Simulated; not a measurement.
LiBr: rattling a relaxed structure

The structure comes from a generated guess, relaxed at this level; another structure or a mixture of phases may lie lower.

The calculation used DFT PBE, scalar-relativistic, plane waves, PAW. Settings: cutoff 420 eV, Γ-centred mesh 4×4×4 on the computed 12-atom cell, Gaussian smearing of 0.02 eV; no spin polarisation.

The cell below (12 atoms, space group Ibam (No. 72)) is relaxed within its symmetry.

```
Li Br
1.0
    -3.93776    5.37509    3.76958
     3.93776   -5.37509    3.76958
     3.93776    5.37509   -3.76958
Li Br
6 6
Direct
  0.35392 0.41076 0.76468
  0.14608 0.91076 0.05685
  0.85392 0.08924 0.94315
  0.64608 0.58924 0.23532
  0.75000 0.25000 0.50000
  0.25000 0.75000 0.50000
  0.34147 0.09081 0.43228
  0.15853 0.59081 0.74933
  0.25000 0.25000 0.00000
  0.75000 0.75000 0.00000
  0.84147 0.40919 0.25067
  0.65853 0.90919 0.56772
```

For the test it was strained at random (σ = 1.5 % a component), the atoms were moved at random (σ = 0.05 Å), and all was relaxed again on a coarse 2×2×2 mesh (in the run’s order of axes) with 0.10 eV smearing, with no symmetry imposed.

Task: What happens?

Result: It returns, within 1 meV/atom of the unmoved cell on that mesh and with the same symmetry when read at 0.1 Å (P1 at 0.01 Å, so small strains and shifts remain). No instability shows in this cell; modes of other wave vectors, which need another repeat, aren't tested. Another cell of LiBr relaxed alike, in P6_3mc, lies 35 meV/atom lower, so this cell isn't the stable form at this level.

Wall time of the runs with 12 atoms in the input, where recorded: PBE single point, 3.9 s; PBE cell relaxation (3 runs), 25 to 95 s each. They ran on one thread of Arm Neoverse V2. Launch command: `dft run input.yaml --threads 1 --pin off --max-ram 2560MiB --backend cpu --events-out ev --progress --plain --runs-dir out`. Each time covers all that its run computed. The hosts were shared with other jobs. The program was a development build.
